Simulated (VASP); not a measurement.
# PbS: single point with PBE

PbS, a slab with vacuum:

```
CELL_PARAMETERS angstrom
4.21695 0.00000 0.00000
0.00000 4.21588 0.00000
0.00000 0.00000 28.86704
ATOMIC_POSITIONS crystal
Pb 0.05112 0.00000 0.37867
Pb 0.55112 0.50000 0.27952
S 0.54888 0.50000 0.37161
S 0.04888 0.00000 0.28658
```

The cell was built by a generator and needn't be a form met in nature.

```json
{
  "Program": "VASP 6.6.1",
  "Task": "single point",
  "Functional": "PBE",
  "Potentials or basis": "VASP PAW PBE potentials, release 64 (Pb_d, S)",
  "Cutoff": "520 eV",
  "k mesh": "4 × 4 × 1",
  "Occupations": "methfessel-paxton, width 0.2 eV",
  "Spin": "no spin polarisation",
  "Dipole correction": "yes",
  "Further INCAR settings": "ALGO = Fast; EDIFF = 1e-06; NBANDS = 28"
}
```

The largest force is 0.135 eV/Å and the band gap on the k mesh is 2.14 eV, direct.

Forces in eV/Å, atoms in the order of the input:
```
Pb  -0.002  0.000  0.105
Pb  -0.002  0.000 -0.105
S    0.002  0.000  0.135
S    0.002  0.000 -0.135
```

Levels at points of the mesh, in eV from the valence-band top:
```csv
k point,band 16,band 17,band 18,band 19,band 20,band 21,band 22,band 23,band 24,band 25
"(0.00, 0.00, 0.00)",-2.33,-2.33,-1.19,-1.18,0.00,2.14,4.08,4.73,4.79,5.11
"(0.50, 0.00, 0.00)",-1.62,-0.87,-0.87,-0.02,-0.02,2.21,2.21,3.24,3.24,3.74
"(0.00, 0.50, 0.00)",-1.62,-0.87,-0.87,-0.02,-0.02,2.21,2.21,3.24,3.24,3.74
"(0.50, 0.50, 0.00)",-3.98,-2.54,-2.54,-1.24,-1.24,4.38,4.38,5.23,5.23,5.65
```

Run time: 4.4 min on 1 thread of Intel(R) Xeon(R) Platinum 8559C (Emerald Rapids), on a shared host, peak memory 0.53 GiB.

Caveat: spin-orbit coupling is left out, which as a rule narrows the gap of such compounds by several tenths of an eV.
